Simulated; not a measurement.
# MnF2: two electronic states of one cell

An SCF can end in more than one state. Here MnF2, a borrowed structure type, volume estimated, is run from each state found earlier: which lies lowest, and what else changes?

All numbers below are computed with an electronic-structure code (DFT, PBE, with U_eff = 4.49 eV on Mn d and an intersite V, plane waves, PAW).

### 1 The system as given

It takes space group P4_2/mnm (No. 136, tetragonal). Conventional cell: a = 4.586 Å, b = 4.586 Å, c = 3.055 Å, α = 90.00°, β = 90.00°, γ = 90.00°. Around Mn (site symmetry mmm) lie 6 F at 1.97 to 1.99 Å. F (site symmetry m2m) is surrounded by 3 Mn at 1.97 to 1.99 Å.

The coordinates stand in the input below.

The states: A, Mn1 up, Mn2 down (collinear spin); B, Mn1 up, Mn2 up (collinear spin). Each run reads its own saved solution as saved_state.

### 2 Run from state A

Contents of input.yaml:

```yaml
crystal:
  lattice:
    - [4.586334, 0.0, 0.0]
    - [0.0, 4.586334, 0.0]
    - [0.0, 0.0, 3.055346]
  atoms:
    - { symbol: Mn, position: [0.0, 0.0, 0.0], spin: 4.5 }
    - { symbol: Mn, position: [0.5, 0.5, 0.5], spin: -4.5 }
    - { symbol: F, position: [0.3035, 0.3035, 0.0], spin: 0.0 }
    - { symbol: F, position: [0.1965, 0.8035, 0.5], spin: 0.0 }
    - { symbol: F, position: [0.6965, 0.6965, 0.0], spin: 0.0 }
    - { symbol: F, position: [0.8035, 0.1965, 0.5], spin: 0.0 }
kpoints:
  mp_grid: { grid: [5, 5, 8], shift: [0, 0, 0] }
  band_path:
    path:
      - [0.0, 0.0, 0.0]
      - [0.0, 0.5, 0.0]
      - [0.5, 0.5, 0.0]
      - [0.0, 0.0, 0.0]
      - [0.0, 0.0, 0.5]
      - [0.0, 0.5, 0.5]
      - [0.5, 0.5, 0.5]
      - [0.0, 0.0, 0.5]
      - [0.0, 0.5, 0.0]
      - [0.0, 0.5, 0.5]
      - [0.5, 0.5, 0.0]
    npoints: 6
magnetization:
  spin_polarized: true
scf:
  occupations: { method: fermi_dirac }
  lower_state_search: "off"
  max_iter: 200
hamiltonian:
  pseudopotentials: { kind: paw }
  xc: pbe
  hubbard:
    projectors: all-electron-ortho-atomic
    sites:
      - { species: Mn, l: d, u_eff: 4.49 }
      - { species: F, l: p, u_eff: 0.0 }
    v: [{ species: [Mn, F], l: [d, p], v: 1.3, r_cut: 2.362 }]
basis:
  ecutwfc: 420
  fft_grid_basis: typed
output:
  forces: true
  stress: true
  eigenvalues: true
  bader: true
  populations: true
  elf: true
  write_potential: true
  volumetric_format: npy
  dos:
    e_range: [-12, 8]
    de: 0.05
    projected: { site_lists: { F: [F], Mn: [Mn] } }
checkpoint:
  read: saved_state
```

Log, cut to the lines that bear on the results:

```text
Warning: checkpoint.read: basis.xc_grid differs: saved 1, current 2 (points along each axis for each point of the dense box; where the key is left out runs that use forces, runs that use the stress, dielectric runs by a finite field, finite-displacement phonons, runs of [...]
Warning: RAYON_NUM_THREADS=1 ignored (pool sized by the plan → 1); use --threads N
Mn: projections on atomic orbitals take those of the free atom [Ne] 3s2 3p6 3d5 4s2, of charge +0.00 (hamiltonian.pseudopotentials.projection_atoms); the dataset's partial waves leave at most 9.0e-7 of an orbital's norm unspanned inside its sphere
F: projections on atomic orbitals take those of the free atom [He] 2s2 2p5, of charge +0.00 (hamiltonian.pseudopotentials.projection_atoms); the dataset's partial waves leave at most 1.6e-8 of an orbital's norm unspanned inside its sphere
[...]
Pseudopotentials: kind: paw
Pseudopotential: Mn, paw, valence charge 15, recommended cutoff 420 eV (normal), Mn.paw
Pseudopotential: F, paw, valence charge 7, recommended cutoff 420 eV (normal), F.paw
Functional definition: PBE
[...]
Crystal: 6 atoms, lattice volume = 64.268 Å³
Basis set: ecut = 420 eV, 1235 PW (Γ), exchange–correlation on 64×64×48 points (8 copies of the dense FFT grid, shifted against one another)
Bands: 41, of which v1, the nominal top of the filled ones, is band 29 counted from 1 (28 counted from 0)
Symmetry: 8 space group operations
Space group: Cmmm (ITA 65), of the structure as read, at distance tolerance 4.0e-5 Å
[...]
Per-site moments (μB) at R_I (Å): [(4.016686838298826, 0.8120136413470779), (-4.016686742055183, 0.8120136413470779), (-0.03653135413221382, 0.812013641347078), (0.03653205062572148, 0.8120136413470779), (-0.0365313541322139, 0.8120136413470779), (0.036532050625721395, 0.8120136413470779)]
Free energy (F): -11031.776787 eV
[...]
E sigma→0 (E₀):  -11031.776787 eV
Fermi energy:    10.920031 eV
[...]
--- Forces (eV/Å), atoms counted from 1 ---
  atom   1  Mn    -0.00000000     0.00000000     0.00000000
  atom   2  Mn     0.00000000     0.00000000     0.00000000
  atom   3  F     -0.29835509    -0.29835509     0.00000000
  atom   4  F      0.29835706    -0.29835706     0.00000000
  atom   5  F      0.29835509     0.29835509     0.00000000
  atom   6  F     -0.29835706     0.29835706     0.00000000
[...]
--- Stress (GPa, compression-positive) ---
       34.851780      -0.000014       0.000000
       -0.000014      34.851780       0.000000
        0.000000       0.000000      43.568193
  P = ⅓ Tr σ = 37.7573 GPa (377.573 kbar)
--- Band table (eV; the first three rows and the last of 90) ---
[...]
Occupation matrices written to <dir>
--- Löwdin populations: 6 sites ---
  site symbol       q [e]    m [muB]
     0     Mn     13.6608     4.6513
     1     Mn     13.6608    -4.6513
     2      F      7.6272    -0.0457
     3      F      7.6272     0.0457
     4      F      7.6272    -0.0457
     5      F      7.6272     0.0457
  spilling = 0.002924 (of n_electrons = 58.000000)
--- Bader charges: 6 sites ---
  site symbol  charge [e]  shift [e]    m [muB]
     0     Mn      1.5962     0.0038     4.5384
     1     Mn      1.5962     0.0038    -4.5384
     2      F     -0.7981     0.0019    -0.0647
     3      F     -0.7981     0.0019     0.0647
     4      F     -0.7981     0.0019    -0.0647
     5      F     -0.7981     0.0019     0.0647
  estimated error of the sums over rays = 1.4e-4 e
```

Run time: 2.9 min. Hardware: 1 thread of an x86-64 CPU, shared host; peak memory 0.61 GiB.

### 3 State A: levels and charges

States per cell by energy window, from dos.tsv and pdos.tsv (tetrahedra; eV from the Fermi level):

```csv
from,to,total,up,down,F p,Mn d
-10.0,-9.0,4.68,2.34,2.34,3.62,0.84
-9.0,-8.0,5.94,2.97,2.97,4.64,1.16
-8.0,-7.0,7.03,3.52,3.52,6.24,0.66
-7.0,-6.0,6.00,3.00,3.00,5.68,0.29
-6.0,-5.0,0.21,0.10,0.10,0.20,0.00
-5.0,-4.0,5.09,2.55,2.55,0.90,4.16
-4.0,-3.0,0.90,0.45,0.45,0.26,0.64
-3.0,-2.0,4.00,2.00,2.00,1.17,2.69
-2.0,-1.0,0.00,0.00,0.00,0.00,0.00
-1.0,0.0,0.00,0.00,0.00,0.00,0.00
0.0,1.0,0.00,0.00,0.00,0.00,0.00
1.0,2.0,0.00,0.00,0.00,0.00,0.00
2.0,3.0,0.21,0.11,0.11,0.01,0.03
3.0,4.0,3.69,1.85,1.85,0.15,2.96
4.0,5.0,4.24,2.12,2.12,0.18,3.60
```

On the mesh the valence top lies at -2.02 eV and the conduction bottom at 1.64 eV on this scale.

By element, from the tables in the log (a charge is positive for electrons lost): Löwdin charges also hold the electrons that the projection spills.

```csv
element,atoms,Bader charge (e),Bader volume (Å³),Löwdin charge (e),"Bader moment, size (μB)"
Mn,2,+1.60,8.5,+1.34,4.54
F,4,-0.80,11.8,-0.63,0.06
```

Löwdin charges rest on a small set of atomic orbitals that misses 0.3 % of the electrons, so they need not add up to the cell's charge and can differ from Bader's even in sign.

Occupation eigenvalues of the Hubbard shells:

```csv
atom,shell,spin,eigenvalues
Mn1,d,up,0.99 0.99 1.00 1.00 1.00
Mn1,d,down,0.03 0.04 0.04 0.10 0.10
Mn2,d,up,0.03 0.04 0.04 0.10 0.10
Mn2,d,down,0.99 0.99 1.00 1.00 1.00
F3,p,up,0.93 0.94 0.97
F3,p,down,0.94 0.96 0.98
F4,p,up,0.94 0.96 0.98
F4,p,down,0.93 0.94 0.97
F5,p,up,0.93 0.94 0.97
F5,p,down,0.94 0.96 0.98
F6,p,up,0.94 0.96 0.98
F6,p,down,0.93 0.94 0.97
```

The main site moments: Mn1 up, Mn2 down.

### 4 State B: the run

Contents of input.yaml:

```yaml
crystal:
  lattice:
    - [4.586334, 0.0, 0.0]
    - [0.0, 4.586334, 0.0]
    - [0.0, 0.0, 3.055346]
  atoms:
    - { symbol: Mn, position: [0.0, 0.0, 0.0] }
    - { symbol: Mn, position: [0.5, 0.5, 0.5] }
    - { symbol: F, position: [0.3035, 0.3035, 0.0] }
    - { symbol: F, position: [0.1965, 0.8035, 0.5] }
    - { symbol: F, position: [0.6965, 0.6965, 0.0] }
    - { symbol: F, position: [0.8035, 0.1965, 0.5] }
  symmetry: { detect: false, time_reversal: true }
kpoints:
  mp_grid: { grid: [5, 5, 8], shift: [0, 0, 0] }
magnetization:
  spin_polarized: true
scf:
  occupations: { method: fermi_dirac }
  lower_state_search: "off"
  max_iter: 200
hamiltonian:
  pseudopotentials: { kind: paw }
  xc: pbe
  hubbard:
    projectors: all-electron-ortho-atomic
    sites:
      - { species: Mn, l: d, u_eff: 4.49 }
      - { species: F, l: p, u_eff: 0.0 }
    v: [{ species: [Mn, F], l: [d, p], v: 1.3, r_cut: 2.362 }]
basis:
  ecutwfc: 420
  fft_grid_basis: typed
output:
  forces: true
  stress: true
  eigenvalues: true
  bader: true
  populations: true
  elf: true
  write_potential: true
  volumetric_format: npy
  dos:
    e_range: [-12, 8]
    de: 0.05
    projected: { site_lists: { F: [F], Mn: [Mn] } }
checkpoint:
  read: saved_state
```

Log, cut to the lines that bear on the results:

```text
Warning: checkpoint.read: basis.xc_grid differs: saved 1, current 2 (points along each axis for each point of the dense box; where the key is left out runs that use forces, runs that use the stress, dielectric runs by a finite field, finite-displacement phonons, runs of [...]
Warning: RAYON_NUM_THREADS=1 ignored (pool sized by the plan → 1); use --threads N
Mn: projections on atomic orbitals take those of the free atom [Ne] 3s2 3p6 3d5 4s2, of charge +0.00 (hamiltonian.pseudopotentials.projection_atoms); the dataset's partial waves leave at most 9.0e-7 of an orbital's norm unspanned inside its sphere
F: projections on atomic orbitals take those of the free atom [He] 2s2 2p5, of charge +0.00 (hamiltonian.pseudopotentials.projection_atoms); the dataset's partial waves leave at most 1.6e-8 of an orbital's norm unspanned inside its sphere
band count auto-derived: 40 (N_el = 58.0; filled up to band 29; 35 by the electrons, moments and atoms)
[...]
[... 1 set-up line as earlier in the session ...]
[...]
  atom   4  F      0.24467997    -0.24468518    -0.00000144
  atom   5  F      0.24468634     0.24469112     0.00000053
  atom   6  F     -0.24467994     0.24468518     0.00000144
[...]
--- Stress (GPa, compression-positive) ---
       36.307397      -0.000006      -0.000029
       -0.000006      36.307267      -0.000001
       -0.000029      -0.000001      45.389074
  P = ⅓ Tr σ = 39.3346 GPa (393.346 kbar)
--- Band table (eV; the first three rows and the last of 202) ---
[...]
Occupation matrices written to <dir>
--- Löwdin populations: 6 sites ---
  site symbol       q [e]    m [muB]
     0     Mn     13.6465     4.6896
     1     Mn     13.6465     4.6896
     2      F      7.6337     0.1445
     3      F      7.6337     0.1445
     4      F      7.6337     0.1445
     5      F      7.6337     0.1445
  spilling = 0.002971 (of n_electrons = 58.000000)
--- Bader charges: 6 sites ---
  site symbol  charge [e]  shift [e]    m [muB]
     0     Mn      1.6037     0.0038     4.5840
     1     Mn      1.6037     0.0038     4.5840
     2      F     -0.8018     0.0019     0.2080
     3      F     -0.8019     0.0019     0.2080
     4      F     -0.8019     0.0019     0.2080
     5      F     -0.8019     0.0019     0.2080
  estimated error of the sums over rays = 1.4e-4 e
```

It took 3.3 min on 1 thread of an x86-64 CPU, shared host; peak memory 0.71 GiB.

### 5 What state B looks like

Counts of states in windows (eV from the Fermi level; tetrahedra), total and projected:

```csv
from,to,total,up,down,F p,Mn d
-10.0,-9.0,4.78,3.53,1.25,3.58,1.01
-9.0,-8.0,5.73,2.95,2.79,4.86,0.71
-8.0,-7.0,7.41,2.87,4.54,6.57,0.72
-7.0,-6.0,5.11,1.77,3.34,4.86,0.21
-6.0,-5.0,0.93,0.84,0.09,0.15,0.78
-5.0,-4.0,4.27,4.27,0.00,0.72,3.52
-4.0,-3.0,1.99,1.99,0.00,0.47,1.44
-3.0,-2.0,2.03,2.03,0.00,0.66,1.30
-2.0,-1.0,0.87,0.87,0.00,0.34,0.51
-1.0,0.0,0.00,0.00,0.00,0.00,0.00
0.0,1.0,0.00,0.00,0.00,0.00,0.00
1.0,2.0,0.03,0.03,0.00,0.00,0.00
2.0,3.0,0.25,0.12,0.13,0.01,0.04
3.0,4.0,5.01,0.24,4.77,0.15,4.36
4.0,5.0,3.51,0.30,3.21,0.18,2.73
```

On the mesh the valence top lies at -1.19 eV and the conduction bottom at 1.07 eV on this scale.

Gathered by element (positive charge: electrons given up): Löwdin charges also hold the electrons that the projection spills.

```csv
element,atoms,Bader charge (e),Bader volume (Å³),Löwdin charge (e),"Bader moment, size (μB)"
Mn,2,+1.60,8.5,+1.35,4.58
F,4,-0.80,11.8,-0.63,0.21
```

Löwdin charges rest on a small set of atomic orbitals that misses 0.3 % of the electrons, so they need not add up to the cell's charge and can differ from Bader's even in sign.

Occupation eigenvalues of the Hubbard shells:

```csv
atom,shell,spin,eigenvalues
Mn1,d,up,0.99 0.99 1.00 1.00 1.00
Mn1,d,down,0.03 0.03 0.04 0.09 0.10
Mn2,d,up,0.99 0.99 1.00 1.00 1.00
Mn2,d,down,0.03 0.03 0.04 0.09 0.10
F3,p,up,0.96 0.97 0.99
F3,p,down,0.92 0.93 0.96
F4,p,up,0.96 0.97 0.99
F4,p,down,0.92 0.93 0.96
F5,p,up,0.96 0.97 0.99
F5,p,down,0.92 0.93 0.96
F6,p,up,0.96 0.97 0.99
F6,p,down,0.92 0.93 0.96
```

The main site moments: Mn1 up, Mn2 up.

### 6 The states side by side

```csv
state,free energy (meV/atom),largest site moment (μB),size of the net moment (μB/cell),gap (eV),pressure (GPa),largest force (eV/Å),SCF cycles
A,0.0,4.02,0.00,3.66,37.8,0.42,8
B,24.4,4.05,10.00,2.25,39.3,0.35,7
```

State A lies lowest, 24.4 meV per atom under state B. Gaps that take in a band path and gaps read on the mesh alone aren't sampled alike. At the same volume their pressures differ by 1.6 GPa. Every run converged, so convergence alone does not show that a state is the lowest.
